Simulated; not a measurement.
**Two states of EuMn2P2**

```
Eu P Mn
1.0
     1.98281    3.54515    0.05589
    -1.99677    3.55321   -0.00055
     0.09582    0.05425    6.83679
Eu P Mn
1 2 2
Direct
  0.00308 0.99878 0.99953
  0.33681 0.32093 0.26845
  0.68040 0.66807 0.73464
  0.33381 0.32979 0.62102
  0.67107 0.67301 0.36724
```

The numbers come from plane-wave PAW DFT: r2SCAN, 500 eV, 5×5×3 (shifted by 0, 0.5, 0 steps) k points, fermi-dirac occupations (width 0.1 eV). Nothing was relaxed.

State A: Eu1 up, Mn4 down, Mn5 up (collinear spin). State B: Eu1 up, Mn4 up, Mn5 down (collinear spin).

**Question.** Compare the two self-consistent states.

**Answer.** State B is lower by 3.6 meV an atom at zero smearing; in free energy at this smearing B lies -3.1 meV an atom from A. So small a gap isn't resolved on this mesh where a state is a metal.

```
state  free energy (meV/atom)  largest moment in a small sphere (μB)  net moment (μB/cell)  gap on mesh (eV)  pressure (GPa)  largest force (eV/Å)
    A                     3.1                                   6.67                  6.87             metal             2.5                  1.13
    B                     0.0                                   6.67                  6.88             metal             2.5                  0.97
```

Origin: a strained cell with displaced atoms, so it need not be a known compound. Caveats: the k mesh is coarse if the cell is a metal; f shells without a U or exact exchange are poorly placed.

Time and hardware: of two timed runs behind this (inputs of 5 atoms), the shorter took 2.3 min of wall time and the longer 2.8 min, on one thread (processor not recorded). The program was a development build.
